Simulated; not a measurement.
An input:

```yaml
crystal:
  lattice:
    - [14.0, 0.0, 0.0]
    - [0.0, 14.4, 0.0]
    - [0.0, 0.0, 14.8]
  atoms:
    - { symbol: Ge, position: [0.5, 0.5, 0.5], spin: 0.01 }
  symmetry: { detect: false, time_reversal: true }
hamiltonian:
  xc: pbe
  pseudopotentials:
    kind: paw
    paw:
      Ge: "pseudopotentials/Ge.paw"
basis:
  ecutwfc: 420
  fft_grid_basis: typed
kpoints:
  mp_grid: { grid: [1, 1, 1], shift: [0, 0, 0] }
magnetization:
  spin_polarized: true
scf:
  occupations: { method: fermi_dirac, width: 0.01 }
```

and its output:

```
Engine: dft, aarch64-unknown-linux-gnu
Pseudopotentials: kind: paw
Pseudopotential: Ge, paw, valence charge 14, recommended cutoff 420 eV (normal) 
Functional definition: PBE
  parameter kappa = 0.804
  parameter beta = 0.06672455060314922
  exchange = pbe_x(kappa = kappa, mu = beta*pi^2/3)
  correlation = pbe_c(beta = beta)
Crystal: 1 atoms, lattice volume = 2983.680 Å³
Basis set: ecut = 420 eV, 58327 PW (Γ)
Bands: 12, of which v1, the nominal top of the filled ones, is band 7 counted from 1 (6 counted from 0)
Symmetry: 1 space group operations
k-points: 1
Non-local potential: Ge, projectors of the file, l = 0: 2, l = 1: 2, l = 2: 3, l = 3: 1
PAW form: soft (Blöchl's): semilocal exchange-correlation on the pseudo side does not see the compensation charge
PAW one-centre angular grid: Ge, 590 points (default); XC on 64 Gauss nodes
Initial density: superposition of atomic densities (neutral atoms: chi_scale 0, normalization atom)
Starting moments: Σ|m| = 0.01 μB on 1 of 1 site
Initial wavefunctions: pseudopotential atomic-orbital guess
Functional: x = pbe(κ = 0.804, μ = 0.2195149727645171), c = pbe(β = 0.06672455060314922)
iter 1 solved again at ethr=7.06e-8 eV; its pass at ethr=3.10e-3 eV (dr2=9.89e-6 eV) is discarded
SCF iter   1: F=—  HF=-4290.512419 eV  |F-HF|=—  |Δ(HF+E_count)|=         —  Δρ=2.62e-4 (↑2.62e-4 ↓2.58e-4)  dr2=2.56e-5  dr2_m=1.84e-3  M=0.177 μB ∫|m|=0.177 μB  β_m=1.00  ethr=7.06e-8  ⟨swp⟩=6.0  Hψ=226  notcnv=0
eigensolver tolerance schedule calibrated: the retry pair's looser diagonalisation under-reported the residual by θ = 0.61 (0.13/decade); ethr = c·dr2/N_el runs at the constant in force after the calibration composes with the one it found (an armed cap, an earlier calibration), c = 5.7e-2
spin=Collinear: Resta preconditioning applied to the charge; magnetization (m = ρ↑ − ρ↓) channel mixes plain (no charge-response kernel on spin).
SCF iter   2: F=—  HF=-4290.616445 eV  |F-HF|=—  |Δ(HF+E_count)|=   1.04e-1  Δρ=2.78e-3 (↑2.78e-3 ↓2.77e-3)  dr2=2.04e-5  dr2_m=2.11e-1  M=2.000 μB ∫|m|=2.000 μB  β_m=1.00  ethr=7.06e-8  ⟨swp⟩=5.0  Hψ=70  notcnv=0
SCF iter   3: F=—  HF=-4291.247405 eV  |F-HF|=—  |Δ(HF+E_count)|=   6.31e-1  Δρ=2.55e-4 (↑2.55e-4 ↓1.97e-4)  dr2=3.82e-3  dr2_m=1.20e-3  M=2.000 μB ∫|m|=2.000 μB  β_m=1.00  ethr=7.06e-8  ⟨swp⟩=10.5  Hψ=120  notcnv=0  defer=1
SCF iter   4: F=—  HF=-4291.243736 eV  |F-HF|=—  |Δ(HF+E_count)|=   3.67e-3  Δρ=1.62e-4 (↑1.62e-4 ↓5.77e-5)  dr2=3.87e-3  dr2_m=1.10e-4  M=2.000 μB ∫|m|=2.000 μB  β_m=1.00  ethr=7.06e-8  ⟨swp⟩=6.0  Hψ=78  notcnv=0  defer=2
SCF iter   5: F=—  HF=-4291.243563 eV  |F-HF|=—  |Δ(HF+E_count)|=   1.73e-4  Δρ=6.83e-4 (↑6.83e-4 ↓8.40e-5)  dr2=2.81e-2  dr2_m=2.78e-3  M=2.000 μB ∫|m|=2.000 μB  β_m=1.00  ethr=7.06e-8  ⟨swp⟩=5.0  Hψ=74  notcnv=0  defer=2
SCF iter   6: F=—  HF=-4291.267271 eV  |F-HF|=—  |Δ(HF+E_count)|=   2.37e-2  Δρ=2.37e-3 (↑2.37e-3 ↓2.54e-4)  dr2=3.16e-1  dr2_m=3.15e-2  M=2.000 μB ∫|m|=2.000 μB  β_m=1.00  ethr=7.06e-8  ⟨swp⟩=6.5  Hψ=82  notcnv=0  defer=2
...
SCF iter  57: F=—  HF=-4291.254162 eV  |F-HF|=—  |Δ(HF+E_count)|=   1.02e-5  Δρ=2.58e-6 (↑2.58e-6 ↓1.48e-6)  dr2=2.93e-7  dr2_m=3.58e-8  M=2.000 μB ∫|m|=2.006 μB  ethr=2.53e-10  ⟨swp⟩=8.0  Hψ=152  notcnv=0
SCF iter  58: F=—  HF=-4291.254170 eV  |F-HF|=—  |Δ(HF+E_count)|=   8.60e-6  Δρ=1.73e-6 (↑1.73e-6 ↓1.39e-6)  dr2=8.05e-8  dr2_m=4.89e-8  M=2.000 μB ∫|m|=2.006 μB  ethr=2.53e-10  ⟨swp⟩=8.0  Hψ=158  notcnv=0
SCF iter  59: F=—  HF=-4291.254172 eV  |F-HF|=—  |Δ(HF+E_count)|=   2.10e-6  Δρ=9.84e-7 (↑9.84e-7 ↓6.99e-7)  dr2=5.55e-8  dr2_m=5.68e-9  M=2.000 μB ∫|m|=2.006 μB  ethr=2.53e-10  ⟨swp⟩=7.0  Hψ=131  notcnv=0
SCF iter  60: F=—  HF=-4291.254173 eV  |F-HF|=—  |Δ(HF+E_count)|=   5.47e-7  Δρ=5.11e-7 (↑5.11e-7 ↓4.36e-7)  dr2=3.31e-9  dr2_m=4.82e-9  M=2.000 μB ∫|m|=2.006 μB  ethr=2.27e-10  ⟨swp⟩=3.5  Hψ=105  notcnv=0
SCF iter  61: F=—  HF=-4291.254173 eV  |F-HF|=—  |Δ(HF+E_count)|=   3.34e-7  Δρ=3.63e-7 (↑2.81e-7 ↓3.63e-7)  dr2=5.36e-9  dr2_m=1.38e-9  M=2.000 μB ∫|m|=2.006 μB  ethr=1.35e-11  ⟨swp⟩=3.0  Hψ=105  notcnv=0
SCF iter  62: F=—  HF=-4291.254174 eV  |F-HF|=—  |Δ(HF+E_count)|=   3.48e-7  Δρ=3.83e-7 (↑3.83e-7 ↓3.13e-7)  dr2=3.67e-9  dr2_m=2.08e-9  M=2.000 μB ∫|m|=2.006 μB  ethr=1.35e-11  ⟨swp⟩=5.0  Hψ=131  notcnv=0
SCF iter  63: F=—  HF=-4291.254174 eV  |F-HF|=—  |Δ(HF+E_count)|=   6.49e-7  Δρ=5.46e-7 (↑3.02e-7 ↓5.46e-7)  dr2=8.71e-9  dr2_m=2.80e-9  M=2.000 μB ∫|m|=2.006 μB  ethr=1.35e-11  ⟨swp⟩=5.5  Hψ=146  notcnv=0
SCF iter  64: F=—  HF=-4291.254175 eV  |F-HF|=—  |Δ(HF+E_count)|=   8.04e-7  Δρ=5.31e-7 (↑5.31e-7 ↓3.95e-7)  dr2=5.78e-9  dr2_m=4.04e-9  M=2.000 μB ∫|m|=2.006 μB  ethr=1.35e-11  ⟨swp⟩=6.0  Hψ=140  notcnv=0
SCF iter  65: F=—  HF=-4291.254176 eV  |F-HF|=—  |Δ(HF+E_count)|=   4.63e-7  Δρ=2.92e-7 (↑2.40e-7 ↓2.92e-7)  dr2=2.27e-9  dr2_m=1.08e-9  M=2.000 μB ∫|m|=2.006 μB  ethr=1.35e-11  ⟨swp⟩=5.5  Hψ=131  notcnv=0
SCF iter  66: F=-4291.254176 eV  HF=-4291.254176 eV  |F-HF|=2.26e-9  |Δ(HF+E_count)|=   1.33e-7  Δρ=2.39e-7 (↑2.39e-7 ↓1.68e-7)  dr2=1.37e-9  dr2_m=6.97e-10  M=2.000 μB ∫|m|=2.006 μB  ethr=9.26e-12  ⟨swp⟩=3.5  Hψ=109  notcnv=0
SCF iter  67: F=-4291.254176 eV  HF=-4291.254176 eV  |F-HF|=2.27e-9  |Δ(HF+E_count)|=  1.36e-11  Δρ=2.39e-7 (↑2.39e-7 ↓1.68e-7)  dr2=1.37e-9  dr2_m=6.98e-10  M=2.000 μB ∫|m|=2.006 μB  ethr=5.61e-12  ⟨swp⟩=1.5  Hψ=102  notcnv=0
SCF 1 converged in 67 iterations: F = -4291.254176 eV  dr2 = 1.37e-9
iteration 67: the least curvature of the free energy that was read at this close is 0.007 (0.603 in the run's own bands): near zero (its residual is 0.002), and the free energy falls along no way that was tried (none was if the reading's last walks met no value under 0.05)
SCF converged after 67 iterations
Stability not told: the SCF's own minimisation came to no verdict on its close, and a probe of this close did not settle it; the lowest value that the minimisation read is 2.4e-2 (residual 2.7e-4): no lower mode is shown, and none is ruled out
Magnetization: 2.0000 μB (8.0000 up, 6.0000 down)
Absolute magnetization: 2.0119 μB (∫|ρ↑−ρ↓|, with the PAW one-centre terms)
Spin contamination: 0.0020 ħ² per cell (⟨S²⟩ above its minimum at these occupations)
Per-site moments (μB) at R_I (Å): [(1.9999349902304853, 5.775)]
Free energy (F): -4291.254176 eV
Harris-Foulkes:  -4291.254176 eV  (|F-HF|=2.27e-9)
Internal energy: -4291.254020 eV  (E = F + TS)
E sigma→0 (E₀):  -4291.254098 eV
Entropy (-TS):   -0.000156 eV (-0.156 meV/atom)
Fermi energy:    -4.201498 eV
--- Per-component energies (eV) ---
  E_band       = -321.199660
  E_kinetic    = 107.839313
  E_local      = -4415.714828  (includes V_loc(G=0)·N_el)
  E_nonlocal   = 413.300257
  E_hartree    = 1968.430180
  E_xc         = -72.770771
  E_vxc        = -60.416458  (∫ρ·V_xc dr)
  E_paw        = -2014.436784  (= ΣΔE_a)
  E_vpaw       = -303.069345  (= ΣTr[D̂ρ^β])
  E_aug_tail   = 0.000310  (compensation charges beyond the density's cutoff)
  E_ewald      = -277.901696
  E_smearing   = -0.000156  (= −TS)
  E_closure    = -0.000000  (closes the sum)
  Σ components = -4291.254176   (vs F -4291.254176, Δ=0.00e0)
--- Band table (eV) ---
  k-point 0 ↑: bands = ["-29.2079", "-29.1404", "-29.1404", "-28.9137", "-28.9137", "-12.0550", "-4.2782", "-4.2781", "-4.1318", "-0.5208", "0.3767", "0.4032"]
  k-point 0 ↓: bands = ["-29.1325", "-29.0218", "-29.0218", "-28.7029", "-28.7029", "-10.6904", "-3.3940", "-2.5082", "-2.5082", "-0.0027", "0.6598", "0.7455"]
```

Launched by

```sh
dft run input.yaml --threads 4 --pin off --max-ram 8192MiB --backend cpu --events-out ev --progress --plain --runs-dir out
```

On 4 threads of Arm Neoverse V1 (shared host) this took about 77 s of wall time and 290 s of CPU time, with 1.5 GiB at the peak.
